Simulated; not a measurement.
What a trial cell of NbC relaxes into

Level of theory: DFT PBE, scalar-relativistic, plane waves, PAW. Cutoff 420 eV, Γ-centred k mesh, Gaussian smearing, no spin polarisation in the final step.

NbC was placed on the AuCd (B19) structure type (Pmma, No. 51), with Nb in place of Cd, C in place of Au, at a guessed volume.

```
Nb C
1.0
     4.08131    0.00000    0.00000
     0.00000    2.70087    0.00000
     0.00000    0.00000    4.16705
Nb C
2 2
Direct
  0.75000 0.00000 0.68700
  0.25000 0.00000 0.31300
  0.75000 0.50000 0.18800
  0.25000 0.50000 0.81200
```

Cell and atoms relax at zero pressure; the relaxation can't lower the symmetry of the start. After a coarse first stage the cell is made exact in the group found at 0.06 Å.

Formation energies are uncorrected and refer to the elements' standard structures at the same level.

(1) Which crystal results?

(2) What are its volume, energy, density and gap?

Results:

(1) It ends in Cmmm (No. 65). Conventional cell: a = 3.819 Å, b = 4.074 Å, c = 2.803 Å. Nb has 8 C at 2.37–2.47 Å and 6 Nb at 2.79–2.80 Å; C has 8 Nb at 2.37–2.47 Å and 6 C at 2.79–2.80 Å.

```cif
data_structure
_symmetry_space_group_name_H-M 'Cmmm'
_symmetry_Int_Tables_number 65
_cell_length_a 3.8190
_cell_length_b 4.0740
_cell_length_c 2.8025
_cell_angle_alpha 90.000
_cell_angle_beta 90.000
_cell_angle_gamma 90.000
_cell_volume 43.60
loop_
_atom_site_label
_atom_site_type_symbol
_atom_site_symmetry_multiplicity
_atom_site_Wyckoff_symbol
_atom_site_fract_x
_atom_site_fract_y
_atom_site_fract_z
_atom_site_occupancy
Nb1 Nb 2 a 0.00000 0.00000 0.00000 1
C1 C 2 c 0.50000 0.00000 0.50000 1
```

(2) The volume per atom is 10.90 Å³, the density is 7.99 g/cm³ and the energy over the elements is 0.39 eV/atom. The gap on the 20×20×20 mesh is 0 eV (a metal).

The final run used a 20×20×20 mesh on its 2-atom cell and 0.10 eV smearing. The k mesh leaves about 4 meV/atom of noise in metals. A structure relaxed within its symmetry needn't be a true minimum. The steps took about 3 core-minutes in all.

Hardware used for the timed run behind this: one thread of Arm Neoverse V1. The host was shared with other jobs. The program was a development build.
